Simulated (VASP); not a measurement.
## From VASP inputs to the unnamed code: BaF2 (strained fluorite)

INCAR

```
ENCUT = 520
LWAVE = .FALSE.
NBANDS = 19
LASPH = .TRUE.
PREC = Accurate
NELM = 120
SIGMA = 0.01
LCHARG = .FALSE.
NSW = 0
LREAL = .FALSE.
EDIFF = 1E-7
ALGO = Normal
ISMEAR = 0
ISIF = 2
METAGGA = R2SCAN
IBRION = -1
```

KPOINTS

```
KPOINTS created by Atomic Simulation Environment
0
Gamma
8 8 8
0 0 0
```

KPOINTS_OPT

```
special points
7
Reciprocal
0.0000000000 0.0000000000 0.0000000000 1
0.5000000000 0.0000000000 0.5000000000 1
0.6250000000 0.2500000000 0.6250000000 1
0.3750000000 0.3750000000 0.7500000000 1
0.5000000000 0.5000000000 0.5000000000 1
0.5000000000 0.2500000000 0.7500000000 1
0.0000000000 0.2447920000 -0.2447920000 1
```

POSCAR

```
Ba F
 1.0000000000000000
     0.0000000000000000    2.9732772210000000    2.9732772210000000
     2.9732772210000000    0.0000000000000000    2.9732772210000000
     2.9732772210000000    2.9732772210000000    0.0000000000000000
 Ba  F
   1   2
Cartesian
  0.0000000000000000  0.0000000000000000  0.0000000000000000
  1.4866386105000000  1.4866386105000000  1.4866386105000000
  4.4599158315000000  4.4599158315000000  4.4599158315000000
```

VASP ran with the recommended PBE PAW datasets (24 valence electrons in the cell).

Task: Write an unnamed-code input for this cell and level of theory.

Result: 

```yaml
crystal:
  lattice:
    - [0.0, 2.973277221, 2.973277221]
    - [2.973277221, 0.0, 2.973277221]
    - [2.973277221, 2.973277221, 0.0]
  atoms:
    - { symbol: Ba, position: [0.0, 0.0, 0.0] }
    - { symbol: F, position: [0.25, 0.25, 0.25] }
    - { symbol: F, position: [0.75, 0.75, 0.75] }
kpoints:
  mp_grid: { grid: [8, 8, 8] }
  band_path:
    path:
      - [0.0, 0.0, 0.0]
      - [0.5, 0.0, 0.5]
      - [0.625, 0.25, 0.625]
      - [0.375, 0.375, 0.75]
      - [0.5, 0.5, 0.5]
      - [0.5, 0.25, 0.75]
      - [0.0, 0.244792, -0.244792]
    npoints: 1
hamiltonian:
  xc: r2scan
scf:
  occupations: { method: fixed }
  n_extra_bands: 4
output:
  forces: true
  stress: true
  eigenvalues: true
```

Other inputs would serve too.

|  | VASP | unnamed code |
| --- | --- | --- |
| gap between bands v and c | 7.83 eV | 7.92 eV |
| least direct gap | 8.01 eV | 8.13 eV |
| pressure | 11.8 GPa | 10.0 GPa |

The two codes use different PAW datasets and cutoffs. VASP's cell holds 24 valence electrons and the unnamed code's 24. The unnamed code's stress includes a Pulay correction; VASP's doesn't.

Cost: the r2SCAN single point behind this (3 atoms in its input) took 65 s of wall time on one MPI rank of Intel Xeon Platinum 8488C. The command was `mpirun -np 1 vasp_std`. The host was shared, so the time is rough.
